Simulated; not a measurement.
An input:

```yaml
crystal:
  lattice:
    - [3.2315459783, 0.0, 0.0]
    - [-1.6157729891, 2.7986009107, 0.0]
    - [0.0, 0.0, 10.5123861524]
  atoms:
    - { symbol: Mg, position: [0.0, 1.0, 1.0] }
    - { symbol: Mg, position: [0.0, 0.0, 0.5] }
    - { symbol: Mg, position: [0.3333333333, 0.6666666667, 0.25] }
    - { symbol: Mg, position: [0.6666666667, 0.3333333333, 0.75] }
hamiltonian:
  xc: rpbe
  pseudopotentials:
    kind: paw
    paw:
      Mg: "pseudopotentials/Mg.paw"
basis:
  ecutwfc: 420
  fft_grid_basis: typed
kpoints:
  mp_grid: { grid: [15, 15, 4], shift: [0, 0, 0] }
magnetization:
  spin_polarized: false
scf:
  occupations: { method: fermi_dirac, width: 0.1 }
```

and its output:

```
Engine: dft, aarch64-unknown-linux-gnu
Pseudopotentials: kind: paw
Pseudopotential: Mg, paw, valence charge 10, recommended cutoff 420 eV (normal) 
Functional definition: RPBE
  parameter kappa = 0.804
  parameter beta = 0.06672455060314922
  exchange = rpbe_x(kappa = kappa, mu = beta*pi^2/3)
  correlation = pbe_c(beta = beta)
Crystal: 4 atoms, lattice volume = 95.072 Å³
Basis set: ecut = 420 eV, 1907 PW (Γ)
Bands: 24, of which v1, the nominal top of the filled ones, is band 20 counted from 1 (19 counted from 0)
Symmetry: 24 space group operations
Space group: P63/mmc (ITA 194), of the structure as read, at distance tolerance 4.6e-5 Å
k-points: 81 of 900
Non-local potential: Mg, projectors of the file, l = 0: 3, l = 1: 2, l = 2: 1
PAW form: soft (Blöchl's): semilocal exchange-correlation on the pseudo side does not see the compensation charge
PAW frozen core: Mg, regenerated for the run's functional, and the local potential with it (the file was generated under x = pbe(κ = 0.804, μ = 0.2195149727645171), c = pbe(β = 0.06672455060314922))
PAW one-centre angular grid: Mg, 110 points (default); XC on 64 Gauss nodes
Initial density: superposition of atomic densities (neutral atoms: chi_scale 0, normalization atom), corrected by the library's trained network
Initial wavefunctions: pseudopotential atomic-orbital guess
Functional: x = rpbe, c = pbe(β = 0.06672455060314922)
SCF iter   1: F=—  HF=-7706.491831 eV  |F-HF|=—  |Δ(HF+E_count)|=         —  Δρ=2.49e-3  dr2=2.68e-3  ethr=1.77e-3  ⟨swp⟩=5.5  Hψ=8831  notcnv=0
SCF iter   2: F=—  HF=-7706.490477 eV  |F-HF|=—  |Δ(HF+E_count)|=   1.35e-3  Δρ=1.13e-3  dr2=8.81e-4  ethr=6.71e-6  ⟨swp⟩=2.0  Hψ=3937  notcnv=0
SCF iter   3: F=—  HF=-7706.490629 eV  |F-HF|=—  |Δ(HF+E_count)|=   1.52e-4  Δρ=4.26e-4  dr2=2.04e-4  ethr=2.20e-6  ⟨swp⟩=2.0  Hψ=3570  notcnv=0
SCF iter   4: F=—  HF=-7706.490668 eV  |F-HF|=—  |Δ(HF+E_count)|=   3.97e-5  Δρ=5.23e-5  dr2=1.97e-6  ethr=5.10e-7  ⟨swp⟩=1.0  Hψ=1944  notcnv=0
SCF iter   5: F=—  HF=-7706.490669 eV  |F-HF|=—  |Δ(HF+E_count)|=   5.57e-8  Δρ=7.92e-6  dr2=6.08e-8  ethr=4.94e-9  ⟨swp⟩=2.1  Hψ=3110  notcnv=0
SCF iter   6: F=-7706.490669 eV  HF=-7706.490669 eV  |F-HF|=2.66e-9  |Δ(HF+E_count)|=   1.81e-8  Δρ=2.20e-6  dr2=4.59e-9  ethr=1.52e-10  ⟨swp⟩=1.0  Hψ=5698  notcnv=0
SCF 1 converged in 6 iterations: F = -7706.490669 eV  dr2 = 4.59e-9
SCF converged after 6 iterations
Free energy (F): -7706.490669 eV
Harris-Foulkes:  -7706.490669 eV  (|F-HF|=2.66e-9)
Internal energy: -7706.430557 eV  (E = F + TS)
E sigma→0 (E₀):  -7706.460613 eV
Entropy (-TS):   -0.060112 eV (-15.028 meV/atom)
Fermi energy:    5.477400 eV
--- Per-component energies (eV) ---
  E_band       = -1438.821221
  E_kinetic    = 297.789361
  E_local      = -6536.221180  (includes V_loc(G=0)·N_el)
  E_nonlocal   = 382.428083
  E_hartree    = 2336.451893
  E_xc         = -113.341593
  E_vxc        = -145.589779  (∫ρ·V_xc dr)
  E_paw        = -1180.442611  (= ΣΔE_a)
  E_vpaw       = -110.131253  (= ΣTr[D̂ρ^β])
  E_aug_tail   = -0.000020  (compensation charges beyond the density's cutoff)
  E_ewald      = -2892.992321
  E_core_change = -0.102168  (= ΣΔE_core)
  E_smearing   = -0.060112  (= −TS)
  E_closure    = -0.000000  (closes the sum)
  Σ components = -7706.490669   (vs F -7706.490669, Δ=0.00e0)
```

Run time: the run behind this (4 atoms in its input) took 2.2 s on 2 threads (processor not recorded). The program was a development build.
